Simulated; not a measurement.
# The perfect armchair MoS2 nanoribbon (N = 9, bare edges)

Wanted: the relaxed geometry and the bands of the armchair MoS2 nanoribbon (N = 9, bare edges).

Method: DFT PBE, plane waves, PAW; relaxation of a wire's period, in the first sound run; inputs show where later runs differ.

## 1. Starting point

The cell holds 27 atoms: 9 Mo and 18 S. Cell: a = 19.720 Å, b = 10.120 Å, c = 5.508 Å, α = 90.0°, β = 90.0°, γ = 90.0°. Vacuum lies along a and b. The structure's axis is c.

## 2. The relaxed wire

Band widths follow the bond lengths, so the wire is relaxed first. The atoms and the third cell vector are free; the box across stays fixed as vacuum. Moments are seeded so that a magnetic state can form if it lies lower. A Fermi-Dirac smearing is set since the result may be a metal. The pressure printed is a third of the stress's trace over the whole box, vacuum included; only the stress along the axis is relaxed.

Input file input.yaml:

```yaml
crystal:
  lattice:
    - [19.72, 0.0, 0.0]
    - [0.0, 10.12, 0.0]
    - [0.0, 0.0, 5.5079215681]
  atoms:
    - { symbol: Mo, position: [0.177484787, 0.5, 0.0], spin: 0.3 }
    - { symbol: Mo, position: [0.338742394, 0.5, 0.0] }
    - { symbol: Mo, position: [0.5, 0.5, 0.0] }
    - { symbol: Mo, position: [0.661257606, 0.5, 0.0] }
    - { symbol: Mo, position: [0.822515213, 0.5, 0.0], spin: 0.3 }
    - { symbol: S, position: [0.177484787, 0.654150198, 0.333333333] }
    - { symbol: S, position: [0.177484787, 0.345849802, 0.333333333] }
    - { symbol: S, position: [0.338742394, 0.654150198, 0.333333333] }
    - { symbol: S, position: [0.338742394, 0.345849802, 0.333333333] }
    - { symbol: S, position: [0.5, 0.654150198, 0.333333333] }
    - { symbol: S, position: [0.5, 0.345849802, 0.333333333] }
    - { symbol: S, position: [0.661257606, 0.654150198, 0.333333333] }
    - { symbol: S, position: [0.661257606, 0.345849802, 0.333333333] }
    - { symbol: S, position: [0.822515213, 0.654150198, 0.333333333] }
    - { symbol: S, position: [0.822515213, 0.345849802, 0.333333333] }
    - { symbol: Mo, position: [0.25811359, 0.5, 0.5] }
    - { symbol: Mo, position: [0.419371197, 0.5, 0.5] }
    - { symbol: Mo, position: [0.580628803, 0.5, 0.5] }
    - { symbol: Mo, position: [0.74188641, 0.5, 0.5] }
    - { symbol: S, position: [0.25811359, 0.654150198, 0.833333333] }
    - { symbol: S, position: [0.25811359, 0.345849802, 0.833333333] }
    - { symbol: S, position: [0.419371197, 0.654150198, 0.833333333] }
    - { symbol: S, position: [0.419371197, 0.345849802, 0.833333333] }
    - { symbol: S, position: [0.580628803, 0.654150198, 0.833333333] }
    - { symbol: S, position: [0.580628803, 0.345849802, 0.833333333] }
    - { symbol: S, position: [0.74188641, 0.654150198, 0.833333333] }
    - { symbol: S, position: [0.74188641, 0.345849802, 0.833333333] }
magnetization:
  spin_polarized: true
kpoints:
  mp_grid: { grid: [1, 1, 15] }
scf:
  occupations: { method: fermi_dirac, width: 0.05 }
hamiltonian:
  xc: pbe
relax:
  cell: { fix: [a, b, alpha, beta, gamma] }
  max_steps: 60
```

On the command line:

```bash
> dft run input.yaml --threads 8 --pin off --max-ram 16384MiB --backend cpu --events-out ev --progress --plain --runs-dir out
```

Numbers of over 12 decimals in the logs are rounded to 6 here.

The program printed:

```text
Engine: dft, x86_64-unknown-linux-gnu
Pseudopotentials: kind: paw
Pseudopotential: Mo, paw, valence charge 14, recommended cutoff 420 eV (normal), Mo.paw
Pseudopotential: S, paw, valence charge 6, recommended cutoff 420 eV (normal), S.paw
Functional definition: PBE
  parameter kappa = 0.804
  parameter beta = 0.066725
  exchange = pbe_x(kappa = kappa, mu = beta*pi^2/3)
  correlation = pbe_c(beta = beta)
Crystal: 27 atoms, lattice volume = 1099.196 Å³
Basis set: ecut = 420 eV, 21447 PW (Γ), exchange–correlation on 270×144×80 points (8 copies of the dense FFT grid, shifted against one another)
Bands: 145, of which v1, the nominal top of the filled ones, is band 117 counted from 1 (116 counted from 0)
Symmetry: 4 space group operations
Space group: Pmm2 (ITA 25), of the structure as read, at distance tolerance 1.0e-4 Å
Magnetic group: BNS 25.57 (UNI 155), of the structure as read, at distance tolerance 1.0e-4 Å
k-points: 8 of 15 (time reversal used)
Non-local potential: Mo, projectors of the file, l = 0: 3, l = 1: 2, l = 2: 2, l = 3: 1
Non-local potential: S, projectors of the file, l = 0: 2, l = 1: 2, l = 2: 2
PAW form: soft (Blöchl's): semilocal exchange-correlation on the pseudo side does not see the compensation charge
PAW one-centre angular grid: Mo, 590 points (default); XC on 64 Gauss nodes
PAW one-centre angular grid: S, 110 points (default); XC on 64 Gauss nodes
Initial density: superposition of atomic densities (neutral atoms: chi_scale 0, normalization atom)
Starting moments: Σ|m| = 0.6 μB on 2 of 27 sites
Initial wavefunctions: pseudopotential atomic-orbital guess
Functional: x = pbe(κ = 0.804, μ = 0.219515), c = pbe(β = 0.066725)
SCF iter   1: F=—  HF=-60870.842752 eV  |F-HF|=—  |Δ(HF+E_count)|=         —  Δρ=3.05e-2 (↑3.05e-2 ↓2.99e-2)  dr2=6.82e1  dr2_m=8.59e-3  M=0.148 μB ∫|m|=0.546 μB  β_m=0.30  ethr=3.10e-3  ⟨swp⟩=8.0  Hψ=10286  notcnv=0
Mixer restart at iter 1: flushing history
preconditioner: auto → LDOS  [metal: Δε(μ)=0.071 eV  Ē_g=8.108 eV  σ=0.050 eV  W_gap=0.34  n_scr=168 (ndim 8)  ℏωp=14.3 eV  f_vac=0.476  D(μ)=2.78/eV (n_scr^D=6)]
spin=Collinear: LDOS preconditioning applied to the charge; magnetization (m = ρ↑ − ρ↓) channel mixes plain (no charge-response kernel on spin).
SCF iter   2: F=—  HF=-60859.135927 eV  |F-HF|=—  |Δ(HF+E_count)|=    1.17e1  Δρ=1.24e-2 (↑1.24e-2 ↓1.21e-2)  dr2=1.54e1  dr2_m=5.87e-3  M=0.028 μB ∫|m|=0.564 μB  β_m=0.30  ethr=3.10e-3  ⟨swp⟩=3.0  Hψ=5150  notcnv=0  defer=235
preconditioner: auto → Resta (q_TF=auto, 2.108 Å⁻¹)  ε∞=4.9  [insulator: Δε(μ)=0.287 eV  Ē_g=7.246 eV  σ=0.050 eV  W_gap=0.89  n_scr=168 (ndim 8)  ℏωp=14.3 eV  f_vac=0.483  D(μ)=0.66/eV (n_scr^D=2)  ε∞_Penn≈4.9  vacuum switching on, ρ_ref=3.8e-3 e/Å³]
spin=Collinear: Resta preconditioning applied to the charge; magnetization (m = ρ↑ − ρ↓) channel mixes plain (no charge-response kernel on spin).
SCF iter   3: F=—  HF=-60857.586394 eV  |F-HF|=—  |Δ(HF+E_count)|=    1.55e0  Δρ=8.26e-3 (↑8.26e-3 ↓8.18e-3)  dr2=3.64e0  dr2_m=3.09e-3  M=0.051 μB ∫|m|=0.536 μB  β_m=0.42  ethr=3.10e-3  ⟨swp⟩=3.1  Hψ=3482  notcnv=0  defer=196
SCF iter   4: F=—  HF=-60856.905155 eV  |F-HF|=—  |Δ(HF+E_count)|=   6.81e-1  Δρ=4.34e-3 (↑4.34e-3 ↓4.33e-3)  dr2=1.59e0  dr2_m=1.17e-3  M=0.053 μB ∫|m|=0.470 μB  β_m=0.44  ethr=1.55e-3  ⟨swp⟩=3.1  Hψ=3452  notcnv=0  defer=196
SCF iter   5: F=—  HF=-60856.755462 eV  |F-HF|=—  |Δ(HF+E_count)|=   1.50e-1  Δρ=2.13e-3 (↑2.13e-3 ↓2.12e-3)  dr2=3.73e-1  dr2_m=6.51e-4  M=0.035 μB ∫|m|=0.425 μB  β_m=0.43  ethr=6.79e-4  ⟨swp⟩=3.9  Hψ=3973  notcnv=0  defer=200
SCF iter   6: F=—  HF=-60856.728101 eV  |F-HF|=—  |Δ(HF+E_count)|=   2.74e-2  Δρ=8.23e-4 (↑7.74e-4 ↓8.23e-4)  dr2=4.08e-2  dr2_m=4.05e-4  M=0.036 μB ∫|m|=0.377 μB  β_m=0.52  ethr=1.60e-4  ⟨swp⟩=2.1  Hψ=3113  notcnv=0  defer=200
SCF iter   7: F=—  HF=-60856.732772 eV  |F-HF|=—  |Δ(HF+E_count)|=         —  Δρ=6.23e-4 (↑6.23e-4 ↓4.93e-4)  dr2=1.93e-2  dr2_m=1.54e-3  M=0.015 μB ∫|m|=0.233 μB  β_m=0.52  ethr=1.74e-5  ⟨swp⟩=2.0  Hψ=3191  notcnv=0  defer=200
SCF iter   8: F=—  HF=-60856.732919 eV  |F-HF|=—  |Δ(HF+E_count)|=   1.47e-4  Δρ=3.59e-4 (↑3.59e-4 ↓2.92e-4)  dr2=3.62e-3  dr2_m=6.93e-4  M=0.011 μB ∫|m|=0.178 μB  β_m=0.76  ethr=8.25e-6  ⟨swp⟩=2.0  Hψ=3108  notcnv=0  defer=200
SCF iter   9: F=—  HF=-60856.735067 eV  |F-HF|=—  |Δ(HF+E_count)|=   2.15e-3  Δρ=4.09e-4 (↑4.05e-4 ↓4.09e-4)  dr2=1.70e-2  dr2_m=2.01e-4  M=0.007 μB ∫|m|=0.106 μB  β_m=0.49  ethr=1.55e-6  ⟨swp⟩=2.0  Hψ=3962  notcnv=0  defer=200  recentre
SCF iter  10: F=—  HF=-60856.733382 eV  |F-HF|=—  |Δ(HF+E_count)|=   1.69e-3  Δρ=1.14e-4 (↑1.08e-4 ↓1.14e-4)  dr2=1.48e-4  dr2_m=1.01e-4  M=0.005 μB ∫|m|=0.082 μB  β_m=0.76  ethr=1.55e-6  ⟨swp⟩=2.0  Hψ=3782  notcnv=0  defer=200
SCF iter  11: F=—  HF=-60856.733454 eV  |F-HF|=—  |Δ(HF+E_count)|=   7.26e-5  Δρ=5.03e-5 (↑4.22e-5 ↓5.03e-5)  dr2=3.13e-5  dr2_m=1.77e-5  M=0.002 μB ∫|m|=0.036 μB  β_m=0.88  ethr=6.31e-8  ⟨swp⟩=2.8  Hψ=4383  notcnv=0  defer=200
SCF iter  12: F=—  HF=-60856.733521 eV  |F-HF|=—  |Δ(HF+E_count)|=   6.63e-5  Δρ=3.70e-5 (↑3.50e-5 ↓3.70e-5)  dr2=1.16e-4  dr2_m=3.54e-6  M=0.001 μB ∫|m|=0.016 μB  β_m=0.88  ethr=1.34e-8  ⟨swp⟩=2.8  Hψ=4367  notcnv=0  defer=200
SCF iter  13: F=—  HF=-60856.733525 eV  |F-HF|=—  |Δ(HF+E_count)|=   4.62e-6  Δρ=3.63e-5 (↑3.46e-5 ↓3.63e-5)  dr2=1.31e-4  dr2_m=2.01e-6  M=0.001 μB ∫|m|=0.012 μB  β_m=0.67  ethr=1.34e-8  ⟨swp⟩=2.0  Hψ=4167  notcnv=0  defer=200
SCF iter  14: F=—  HF=-60856.733517 eV  |F-HF|=—  |Δ(HF+E_count)|=   8.03e-6  Δρ=1.69e-5 (↑1.69e-5 ↓1.68e-5)  dr2=2.97e-5  dr2_m=7.40e-7  M=0.000 μB ∫|m|=0.007 μB  β_m=0.62  ethr=1.34e-8  ⟨swp⟩=2.0  Hψ=3229  notcnv=0  defer=200
SCF iter  15: F=—  HF=-60856.733516 eV  |F-HF|=—  |Δ(HF+E_count)|=   1.64e-6  Δρ=7.66e-6 (↑7.66e-6 ↓7.07e-6)  dr2=4.11e-6  dr2_m=2.71e-7  M=0.000 μB ∫|m|=0.004 μB  β_m=0.59  ethr=1.27e-8  ⟨swp⟩=1.9  Hψ=2400  notcnv=0  defer=200
SCF iter  16: F=—  HF=-60856.733516 eV  |F-HF|=—  |Δ(HF+E_count)|=   3.30e-8  Δρ=3.31e-6 (↑3.31e-6 ↓2.93e-6)  dr2=1.98e-7  dr2_m=7.57e-8  M=0.000 μB ∫|m|=0.002 μB  β_m=0.69  ethr=1.76e-9  ⟨swp⟩=2.0  Hψ=3830  notcnv=0  defer=200
SCF iter  17: F=—  HF=-60856.733516 eV  |F-HF|=—  |Δ(HF+E_count)|=   1.67e-7  Δρ=1.85e-6 (↑1.58e-6 ↓1.85e-6)  dr2=1.12e-7  dr2_m=2.00e-8  M=0.000 μB ∫|m|=0.001 μB  β_m=0.69  ethr=8.45e-11  ⟨swp⟩=2.8  Hψ=4331  notcnv=0  defer=200
SCF iter  18: F=—  HF=-60856.733516 eV  |F-HF|=—  |Δ(HF+E_count)|=   3.23e-8  Δρ=1.24e-6 (↑1.24e-6 ↓9.33e-7)  dr2=7.91e-8  dr2_m=6.15e-9  M=0.000 μB ∫|m|=0.001 μB  β_m=0.64  ethr=4.79e-11  ⟨swp⟩=2.0  Hψ=4204  notcnv=0  defer=200
[...]
SCF iter   2: F=—  HF=-60857.461774 eV  |F-HF|=—  |Δ(HF+E_count)|=   1.77e-4  Δρ=1.09e-6 (↑1.08e-6 ↓1.09e-6)  dr2=2.33e-8  dr2_m=1.17e-12  M=-0.000 μB ∫|m|=0.000 μB  β_m=0.54  ethr=2.65e-11  ⟨swp⟩=3.2  Hψ=6149  notcnv=0
SCF iter   3: F=—  HF=-60857.461774 eV  |F-HF|=—  |Δ(HF+E_count)|=   6.03e-9  Δρ=6.99e-7 (↑6.99e-7 ↓6.98e-7)  dr2=2.81e-8  dr2_m=6.36e-13  M=-0.000 μB ∫|m|=0.000 μB  β_m=0.54  ethr=9.95e-12  ⟨swp⟩=2.0  Hψ=3528  notcnv=0
SCF iter   4: F=—  HF=-60857.461774 eV  |F-HF|=—  |Δ(HF+E_count)|=  8.95e-10  Δρ=2.01e-7 (↑2.00e-7 ↓2.01e-7)  dr2=1.51e-9  dr2_m=3.48e-13  M=-0.000 μB ∫|m|=0.000 μB  β_m=0.57  ethr=9.95e-12  ⟨swp⟩=2.0  Hψ=3124  notcnv=0
SCF iter   5: F=—  HF=-60857.461774 eV  |F-HF|=—  |Δ(HF+E_count)|=  1.67e-10  Δρ=7.87e-8 (↑7.65e-8 ↓7.87e-8)  dr2=7.80e-10  dr2_m=1.60e-13  M=-0.000 μB ∫|m|=0.000 μB  β_m=0.47  ethr=1.00e-12  ⟨swp⟩=2.0  Hψ=3033  notcnv=0
SCF iter   6: F=-60857.461774 eV  HF=-60857.461774 eV  |F-HF|=2.91e-11  |Δ(HF+E_count)|=  3.64e-11  Δρ=2.80e-8 (↑2.76e-8 ↓2.80e-8)  dr2=2.83e-11  dr2_m=7.44e-14  M=-0.000 μB ∫|m|=0.000 μB  ethr=1.00e-12  ⟨swp⟩=3.0  Hψ=7108  notcnv=0
the starting moments were not kept: the SCF closed with an absolute magnetisation of 2.3e-6 μB, where they sum to 0.6 μB in size (2 sites). That is at most 0.1 of that sum. Measured as dr2_m measures the in/out step, that magnetisation stands 1.8e-13 eV from none, at or under the dr2_threshold of 2.7e-10 eV: it is no larger than a step whose dr2_m would equal this threshold.
SCF 8 converged in 6 iterations: F = -60857.461774 eV  dr2 = 2.83e-11
relax step   8: F+E_penalty+E_count = -60857.46177370 eV  Δ(F+E_penalty+E_count) = +2.848e-4 eV  max|allowed force component| = 2.815e-3 eV/Å  Δτ_max = 0.0000 Å  P = +0.019 GPa  Ω = 1093.119 Å³  fix = [a, b, alpha, beta, gamma]  reactions: a +0.009, b +0.047 GPa  stress off target by 1.28e-3 GPa on what of the cell is left free  SCF on the basis re-selected at this cell (its energy is not comparable with the rows above)  (6 SCF iters)
basis re-selected at this cell: Δ(F+E_penalty+E_count) = +2.848e-4 eV, ΔP = +0.000 GPa vs the last step (what re-selecting the basis moved, of the pressure what is left beyond the Pulay correction that the steps carried, after the strain that the cell walked since its last selection, with what the two solves' SCF thresholds leave and, on support functions, any second-order correction that the steps lacked; it is no m [...]
SCF converged after 6 iterations
Magnetization: -0.0000 μB (117.0000 up, 117.0000 down)
Absolute magnetization: 0.0000 μB (∫|ρ↑−ρ↓|, with the PAW one-centre terms)
Spin contamination: 0.0000 ħ² per cell (⟨S²⟩ above its minimum at these occupations)
Per-site moments (μB) at R_I (Å): [(-2.898785398749844e-7, 0.943631), (9.305506592068595e-8, 0.992884), (-1.2193730910493944e-8, 0.992858), (9.305506578878636e-8, 0.992884), (-2.89878539697016e-7, 0.943631), (5.3844417174479575e-8, 0.943631), (5.384441720560266e-8, 0.943631), (-1.1344682019120663e-8, 0.995380), (-1.1344681960380523e-8, 0.995380), (2.3948208862479636e-9, 0.992858), (2.3948209931116776e-9, 0.992858), ( [...]
Free energy (F): -60857.461774 eV
Harris-Foulkes:  -60857.461774 eV  (|F-HF|=2.91e-11)
Internal energy: -60857.456838 eV  (E = F + TS)
E sigma→0 (E₀):  -60857.459306 eV
Entropy (-TS):   -0.004936 eV (-0.183 meV/atom)
Fermi energy:    1.830089 eV
--- Per-component energies (eV) ---
  E_band       = -3459.640893
  E_kinetic    = 5888.277784
  E_local      = -67431.820056  (includes V_loc(G=0)·N_el)
  E_nonlocal   = 1795.674345
  E_hartree    = 30649.004363
  E_xc         = -3395.126460
  E_vxc        = -3628.884288  (∫ρ·V_xc dr)
  E_paw        = -39614.364330  (= ΣΔE_a)
  E_vpaw       = -1380.898944  (= ΣTr[D̂ρ^β])
  E_aug_tail   = 0.000384  (compensation charges beyond the density's cutoff)
  E_ewald      = 11250.897133
  E_smearing   = -0.004936  (= −TS)
  E_closure    = -0.000000  (closes the sum)
  Σ components = -60857.461774   (vs F -60857.461774, Δ=0.00e0)
--- Forces (eV/Å), atoms counted from 1 ---
  atom   1  Mo     0.00217381     0.00000000     0.00042913
  atom   2  Mo    -0.00075937     0.00000000     0.00080509
  atom   3  Mo     0.00000000     0.00000000     0.00045904
  atom   4  Mo     0.00075937     0.00000000     0.00080509
  atom   5  Mo    -0.00217381     0.00000000     0.00042913
  atom   6  S     -0.00046240    -0.00043461     0.00062433
  atom   7  S     -0.00046240     0.00043461     0.00062433
  atom   8  S      0.00109218     0.00005540     0.00010321
  atom   9  S      0.00109218    -0.00005540     0.00010321
  atom  10  S      0.00000000     0.00046753    -0.00020030
  atom  11  S      0.00000000    -0.00046753    -0.00020030
  atom  12  S     -0.00109218     0.00005540     0.00010321
  atom  13  S     -0.00109218    -0.00005540     0.00010321
  atom  14  S      0.00046240    -0.00043461     0.00062433
  atom  15  S      0.00046240     0.00043461     0.00062433
  atom  16  Mo    -0.00281519     0.00000000    -0.00138721
  atom  17  Mo     0.00173286     0.00000000     0.00007552
  atom  18  Mo    -0.00173286     0.00000000     0.00007552
  atom  19  Mo     0.00281519     0.00000000    -0.00138721
  atom  20  S     -0.00097065     0.00203845    -0.00018080
  atom  21  S     -0.00097065    -0.00203845    -0.00018080
  atom  22  S      0.00110005     0.00070564    -0.00052227
  atom  23  S      0.00110005    -0.00070564    -0.00052227
  atom  24  S     -0.00110005     0.00070564    -0.00052227
  atom  25  S     -0.00110005    -0.00070564    -0.00052227
  atom  26  S      0.00097065     0.00203845    -0.00018080
  atom  27  S      0.00097065    -0.00203845    -0.00018080
  max |Σ_I F_I| component: 1.39e-6 eV/Å
--- Stress (GPa, compression-positive) ---
        0.009084       0.000000       0.000000
        0.000000       0.047023       0.000000
        0.000000       0.000000       0.001276
  P = ⅓ Tr σ = 0.0191 GPa (0.191 kbar)
--- Relaxed structure (7 steps of the walk, 7 accepted, 1 SCFs on fresh bases) ---
  F+E_penalty+E_count = -60857.46177370 eV   max|allowed force component| = 2.815e-3 eV/Å   (the final SCF, on the basis selected at the relaxed cell)
  cell:  # Å, volume = 1093.1186 Å³
    - [19.72, 0.0, 0.0]
    - [0.0, 10.12, 0.0]
    - [0.0, 0.0, 5.477468]
  atoms:
    - { symbol: Mo, position: [0.186114, 0.5, 0.021911] }
    - { symbol: Mo, position: [0.338211, 0.5, -0.00576195] }
    - { symbol: Mo, position: [0.5, 0.5, 0.00108298] }
    - { symbol: Mo, position: [0.661789, 0.5, -0.00576195] }
    - { symbol: Mo, position: [0.813886, 0.5, 0.021911] }
    - { symbol: S, position: [0.172855, 0.653693, 0.324416] }
    - { symbol: S, position: [0.172855, 0.346307, 0.324416] }
    - { symbol: S, position: [0.336592, 0.651529, 0.334331] }
    - { symbol: S, position: [0.336592, 0.348471, 0.334331] }
    - { symbol: S, position: [0.5, 0.655268, 0.333949] }
    - { symbol: S, position: [0.5, 0.344732, 0.333949] }
    - { symbol: S, position: [0.663408, 0.651529, 0.334331] }
    - { symbol: S, position: [0.663408, 0.348471, 0.334331] }
    - { symbol: S, position: [0.827145, 0.653693, 0.324416] }
    - { symbol: S, position: [0.827145, 0.346307, 0.324416] }
    - { symbol: Mo, position: [0.253431, 0.5, 0.508526] }
    - { symbol: Mo, position: [0.419388, 0.5, 0.499550] }
    - { symbol: Mo, position: [0.580612, 0.5, 0.499550] }
    - { symbol: Mo, position: [0.746569, 0.5, 0.508526] }
    - { symbol: S, position: [0.258373, 0.657976, 0.828579] }
    - { symbol: S, position: [0.258373, 0.342024, 0.828579] }
    - { symbol: S, position: [0.419460, 0.654655, 0.833316] }
    - { symbol: S, position: [0.419460, 0.345345, 0.833316] }
    - { symbol: S, position: [0.580540, 0.654655, 0.833316] }
    - { symbol: S, position: [0.580540, 0.345345, 0.833316] }
    - { symbol: S, position: [0.741627, 0.657976, 0.828579] }
    - { symbol: S, position: [0.741627, 0.342024, 0.828579] }
```

Wall time 9 min (8 threads of Intel Xeon at 2.70GHz, shared host); peak memory 5.9 GiB; 61 min of CPU time.

Relaxation path:

| step | energy less that of the first step (eV) | largest force component (eV/Å) | pressure (GPa) | volume (Å³) |
| --- | --- | --- | --- | --- |
| 1 | 0.0000 | 1.8967 | -0.82 | 1099.20 |
| 2 | -0.6446 | 0.7398 | 0.28 | 1089.11 |
| 3 | -0.7070 | 0.2831 | 0.02 | 1093.01 |
| 4 | -0.7248 | 0.1513 | 0.03 | 1092.12 |
| 5 | -0.7278 | 0.0421 | 0.00 | 1093.33 |
| 6 | -0.7284 | 0.0268 | 0.02 | 1092.99 |
| 7 | -0.7285 | 0.0028 | 0.02 | 1093.12 |
| 8* | -0.7283 | 0.0028 | 0.02 | 1093.12 |

Relaxation steps marked * repeat the geometry before them on a plane-wave basis chosen anew for their cell, so energy and pressure can jump there.

The run keeps the 4 symmetry operations that it works with, so distortions that break them were not tested.

| cell as run | before | after | change |
| --- | --- | --- | --- |
| c (Å) | 5.508 | 5.477 | -0.6 % |

The atoms that moved most (Å, along periodic axes as changes of fractional coordinates times the final cell, across vacuum about the mean position):

| atom | dx | dy | dz | length |
| --- | --- | --- | --- | --- |
| Mo5 | -0.170 | 0.000 | 0.120 | 0.208 |
| Mo1 | 0.170 | 0.000 | 0.120 | 0.208 |
| S14 | 0.091 | -0.005 | -0.049 | 0.104 |
| S15 | 0.091 | 0.005 | -0.049 | 0.104 |
| S6 | -0.091 | -0.005 | -0.049 | 0.104 |
| S7 | -0.091 | 0.005 | -0.049 | 0.104 |
| Mo19 | 0.092 | 0.000 | 0.047 | 0.103 |
| Mo16 | -0.092 | 0.000 | 0.047 | 0.103 |

Numbers from this step:

- energy at zero smearing: -60857.4593 eV
- cell length along the wire: 5.477 Å

The cell's length comes to 5.477 Å with no moment.

[end of part 1 of 4]

[Logs are printed without paths, hosts, clocks, repeated set-up lines and the standing remarks that a program may print on its own settings, such as how far it seeks lower states.]

[Hosts, paths, dates, database ids (printed as entryN), source tags and the programs' standing remarks are cut or masked in the printed files.]
